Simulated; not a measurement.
YbAs in the rocksalt structure

Level of theory: DFT, PBE+U (U_eff = 6 eV on Yb 4f), scalar-relativistic, collinear spin; plane waves to 420 eV with PAW datasets, 8×8×8 k-mesh, Gaussian smearing of 0.05 eV. The datasets are the program's generated set soft_2.

```yaml
crystal:
  lattice:
    - [0.00000, 2.95461, 2.95461]
    - [2.95461, 0.00000, 2.95461]
    - [2.95461, 2.95461, 0.00000]
  atoms:
    - { symbol: Yb, position: [0.50000, 0.50000, 0.50000] }
    - { symbol: As, position: [0.00000, 0.00000, 0.00000] }
```

The start was a prototype's sites filled with these elements; the Crystallography Open Database holds the compound in this structure.

Magnetic state: non-magnetic, site spin moments none.

The run above is the reference. The same cell was run again with other input settings; several of them aren't fit for production, so the rows show the settings' effect and aren't properties of the material.

```tsv
keys changed	outcome	ΔE (meV/atom)	P (GPa)	gap on the mesh (eV)	cell moment (μB)	largest force component (eV/Å)	SCF iterations	rough core-seconds	new warnings
none (reference)	converged	0.0	0.0	metal	0.00	0.000	–	–	–
basis.ecutwfc: 420 → "44.1 Ry"	converged	-1.1	0.0	metal	0.00	0.000	30	110	–
scf.occupations.width: 0.05 → null; scf.occupations.method: "gaussian" → "tetrahedron_uncorrected"; scf.eigensolver.kind: "davidson"	converged	28.4	0.3	metal	0.00	0.000	19	13	band table not solved further
hamiltonian.hubbard: {"sites": [{"species": "Yb", "l": "f", "u_eff": 6.0}]} → {"sites": [{"species": "Yb", "l": "f", "u_eff": 4.0}], "double_counting": "fll"}; scf.occupations.width: 0.05 → null; scf.occupations.method: "gaussian" → "tetrahedron"	converged	–	-0.9	metal	0.00	0.000	19	11	band table not solved further; tetrahedron derivatives may miss energy slope
scf.lower_state_search: "light"	converged	0.0	0.0	metal	0.00	0.000	29	80	–
scf.algorithm: "density_mixing"	converged	0.0	0.0	metal	0.00	0.000	29	80	–
```

ΔE is the energy with the smearing extrapolated to zero. It is left out where the change alters the Hamiltonian or the spin treatment. The varied runs start from atomic densities (corrected by the program's trained start where that serves), with the default search for lower states unless a row changes it.

**Question.** What happens with these changes: hamiltonian.hubbard: {"sites": [{"species": "Yb", "l": "f", "u_eff": 6.0}]} → {"sites": [{"species": "Yb", "l": "f", "u_eff": 6.0}], "double_counting": "fll"}?

**Answer.** outcome converged, P (GPa) 0.0, gap on the mesh (eV) metal, cell moment (μB) 0.00, largest force component (eV/Å) 0.000, SCF iterations 29, rough core-seconds 80.

**Question.** What happens with these changes: scf.occupations.width: 0.05 → null; scf.occupations.method: "gaussian" → "tetrahedron"; kpoints.mp_grid.grid: [8, 8, 8] → [4, 4, 4]?

**Answer.** outcome converged, ΔE (meV/atom) -28.9, P (GPa) 0.2, gap on the mesh (eV) metal, cell moment (μB) 0.00, largest force component (eV/Å) 0.000, SCF iterations 18, rough core-seconds 5, new warnings band table not solved further; tetrahedron derivatives may miss energy slope.

Changing scf.algorithm only steers the path to self-consistency, so the energy stays within 0.5 meV/atom.

1 further run (cut off, refused for memory, with changed atoms or starts, or in doubt) is left out.

Of the reference: For elements this heavy, spin–orbit coupling would shift levels and gaps; it isn't included here. The run wasn't fully tested for a lower electronic state. The run holds 0.9 f electrons more on Yb than the trivalent ion has, so it is divalent here. In such compounds it is trivalent as a rule, so this state is likely an artefact, and the extra f charge swells the ion. The relaxed cell is 12 % larger in volume than the cell of this structure in the Crystallography Open Database (23.12 Å³/atom, 1963).

Hardware for the timed runs behind this: 4 threads of Arm Neoverse V2. The hosts were shared, and the program was a development build.
